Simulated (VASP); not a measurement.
From an unnamed-code input to VASP: ZrS₂ (CdCl2 (3R octahedral) bulk)

Unnamed-code input

```yaml
crystal:
  lattice:
    - [1.8394582248, 1.0620117013, 5.9893517696]
    - [-1.8394582248, 1.0620117013, 5.9893517696]
    - [0.0, -2.1240234025, 5.9893517696]
  atoms:
    - { symbol: Zr, position: [0.0, 0.0, 0.0] }
    - { symbol: S, position: [0.2532313292, 0.2532313292, 0.2532313292] }
    - { symbol: S, position: [0.7467686708, 0.7467686708, 0.7467686708] }
kpoints:
  mp_grid: { grid: [8, 8, 8] }
  band_path:
    path:
      - [0.0, 0.0, 0.0]
      - [0.5, 0.0, 0.0]
      - [0.5, 0.1876274594, -0.1876274594]
      - [0.8123725406, 0.5, 0.1876274594]
      - [0.5, 0.5, 0.5]
      - [0.3438137297, 0.0, -0.3438137297]
      - [0.6561862703, 0.3438137297, 0.0]
      - [0.5, 0.5, 0.0]
      - [0.6561862703, 0.6561862703, 0.1876274594]
      - [0.0687627459, 0.0, -0.0687627459]
    npoints: 1
hamiltonian:
  xc: lda
scf:
  occupations: { method: fixed }
  n_extra_bands: 4
output:
  forces: true
  stress: true
  eigenvalues: true
```

Problem. Which VASP files do the same job?

Solution. 

INCAR

```
NSW = 0
LASPH = .TRUE.
ENCUT = 520
LWAVE = .FALSE.
GGA = CA
ISIF = 2
NBANDS = 19
IBRION = -1
PREC = Accurate
NELM = 120
EDIFF = 1E-7
SIGMA = 0.01
LREAL = .FALSE.
LCHARG = .FALSE.
ISMEAR = 0
```

KPOINTS

```
KPOINTS created by Atomic Simulation Environment
0
Gamma
8 8 8
0 0 0
```

KPOINTS_OPT

```
special points
10
Reciprocal
0.0000000000 0.0000000000 0.0000000000 1
0.5000000000 0.0000000000 0.0000000000 1
0.5000000000 0.1876274594 -0.1876274594 1
0.8123725406 0.5000000000 0.1876274594 1
0.5000000000 0.5000000000 0.5000000000 1
0.3438137297 0.0000000000 -0.3438137297 1
0.6561862703 0.3438137297 0.0000000000 1
0.5000000000 0.5000000000 0.0000000000 1
0.6561862703 0.6561862703 0.1876274594 1
0.0687627459 0.0000000000 -0.0687627459 1
```

POSCAR

```
Zr S
 1.0000000000000000
     1.8394582247796916    1.0620117012566614    5.9893517695609990
    -1.8394582247796916    1.0620117012566614    5.9893517695609990
     0.0000000000000000   -2.1240234024622175    5.9893517695700602
 Zr  S
   1   2
Cartesian
 -0.0000000000000000  0.0000000000000000 -0.0000000000000000
  0.0000000000000000  0.0000000000129415  4.5500745282722832
  0.0000000000000001  0.0000000000381639 13.4179807804197768
```

VASP ran with the recommended LDA PAW datasets (24 valence electrons in the cell). Other inputs would serve too.

```json
{"": "gap between bands v and c", "unnamed code": "0.68 eV", "VASP": "0.68 eV"}
{"": "least direct gap", "unnamed code": "1.47 eV", "VASP": "1.47 eV"}
{"": "pressure", "unnamed code": "-3.9 GPa", "VASP": "-3.8 GPa"}
{"": "largest force", "unnamed code": "0.31 eV/Å", "VASP": "0.29 eV/Å"}
```

Each program uses its own PAW datasets. VASP's cell holds 24 valence electrons and the unnamed code's 24. LDA means the Perdew–Zunger form with relativistic exchange in VASP and the Perdew–Wang form in the unnamed code. The unnamed code's stress includes a Pulay correction; VASP's doesn't.

Run time: the LDA single point behind this (3 atoms in its input) took 85 s of wall time on one MPI rank of Intel Xeon 6975P-C. The command was `mpirun -np 1 vasp_std`. The host was shared, so the time is rough.
